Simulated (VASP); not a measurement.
Here is a VASP 6.6.1 calculation.

Contents of INCAR:

```
SYSTEM = MgSe
PREC = Accurate
ENCUT = 520
EDIFF = 1E-6
ISMEAR = 0
SIGMA = 0.02
LREAL = .FALSE.
LASPH = .TRUE.
NELM = 100
ALGO = Normal
ISIF = 2
LWAVE = .FALSE.
LCHARG = .FALSE.
GGA = CA
```

The input KPOINTS:

```
Automatic mesh
0
G
  6 4 6
  0 0 0
```

Contents of POSCAR:

```
MgSe                                    
1.0
    4.1803312507      0.0000000000      0.0000000000
    0.0000000000      5.9118811500      0.0000000000
    0.0000000000      0.0000000000      4.1188065733
  Mg              Se            
     2     2
Direct
     0.0000000000000000    0.9984937967092971    0.0000000000000000
     0.5000000000000000    0.4984937967092971    0.5000000000000000
     0.0000000000000000    0.2515062032907029    0.5000000000000000
     0.5000000000000000    0.7515062032907029    0.0000000000000000
```

KPOINTS_OPT

```
path GXSYGZURTZ,YT,UX,SR
20
line-mode
reciprocal
 0.0000000000  0.0000000000  0.0000000000  G
-0.5000000000  0.0000000000  0.0000000000  X

-0.5000000000  0.0000000000  0.0000000000  X
-0.5000000000  0.0000000000 -0.5000000000  S

-0.5000000000  0.0000000000 -0.5000000000  S
 0.0000000000  0.0000000000 -0.5000000000  Y

 0.0000000000  0.0000000000 -0.5000000000  Y
 0.0000000000  0.0000000000  0.0000000000  G

 0.0000000000  0.0000000000  0.0000000000  G
 0.0000000000 -0.5000000000  0.0000000000  Z

 0.0000000000 -0.5000000000  0.0000000000  Z
-0.5000000000 -0.5000000000  0.0000000000  U

-0.5000000000 -0.5000000000  0.0000000000  U
-0.5000000000 -0.5000000000 -0.5000000000  R

-0.5000000000 -0.5000000000 -0.5000000000  R
 0.0000000000 -0.5000000000 -0.5000000000  T

 0.0000000000 -0.5000000000 -0.5000000000  T
 0.0000000000 -0.5000000000  0.0000000000  Z

 0.0000000000  0.0000000000 -0.5000000000  Y
 0.0000000000 -0.5000000000 -0.5000000000  T

-0.5000000000 -0.5000000000  0.0000000000  U
-0.5000000000  0.0000000000  0.0000000000  X

-0.5000000000  0.0000000000 -0.5000000000  S
-0.5000000000 -0.5000000000 -0.5000000000  R
```

Potentials or basis: VASP PAW LDA potentials, release 64 (Mg, Se).

Run with:

```sh
$ cat potpaw_LDA.64/Mg/POTCAR potpaw_LDA.64/Se/POTCAR > POTCAR
$ mpirun -np 1 vasp_std > vasp.out
```

(1) What does it give for the band gap on the k mesh?

(2) Estimate the band gap along the path.

(3) Predict the pressure.

Answers

(1) 2.48 eV.

(2) 2.48 eV.

(3) -0.4 GPa.

The LDA band structure behind this (4 atoms in its input) took 56 s of wall time on one MPI rank of Intel Xeon 6975P-C (Granite Rapids). The host was shared with other jobs, which can slow a run.
